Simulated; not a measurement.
**Pd₂PtS₆ (R-3) at 3 levels of theory**

One geometry, relaxed with PBE; plane waves with PAW potentials, scalar-relativistic. No spin polarisation. Gaps are the least over mesh and band path; pressure is positive in compression.

```
Pd Pt S
1.0
     3.08566    1.78151    6.28468
    -3.08566    1.78151    6.28468
     0.00000   -3.56302    6.28468
Pd Pt S
2 1 6
Direct
  0.33335 0.33335 0.33335
  0.66665 0.66665 0.66665
  0.00000 0.00000 0.00000
  0.06547 0.73251 0.39861
  0.39861 0.06547 0.73251
  0.73251 0.39861 0.06547
  0.93453 0.26749 0.60139
  0.26749 0.60139 0.93453
  0.60139 0.93453 0.26749
```

```csv
level,cutoff (eV),k mesh,gap (eV),pressure (GPa)
PBE,420,6×6×6,1.03,0.0
r2SCAN,500,6×6×6,1.18,-1.8
LDA,420,6×6×6,0.93,-5.7
```

Spin-orbit coupling matters for the bands of heavy elements and is left out. The cell holds layers, chains or molecules and no dispersion correction was added, so their binding is poorly described.

The cell was found from a structure generator's guess, not taken from experiment.

Time and hardware: 4 of the runs behind this (inputs of 9 atoms) took 37 s to 3 min of wall time each, on one thread of Intel Xeon 6975P-C (Granite Rapids). Among them: PBE cell relaxation, 37 s; r2SCAN single point, 3 min. This isn't a like-for-like benchmark. The hosts were shared, and the program was a development build.
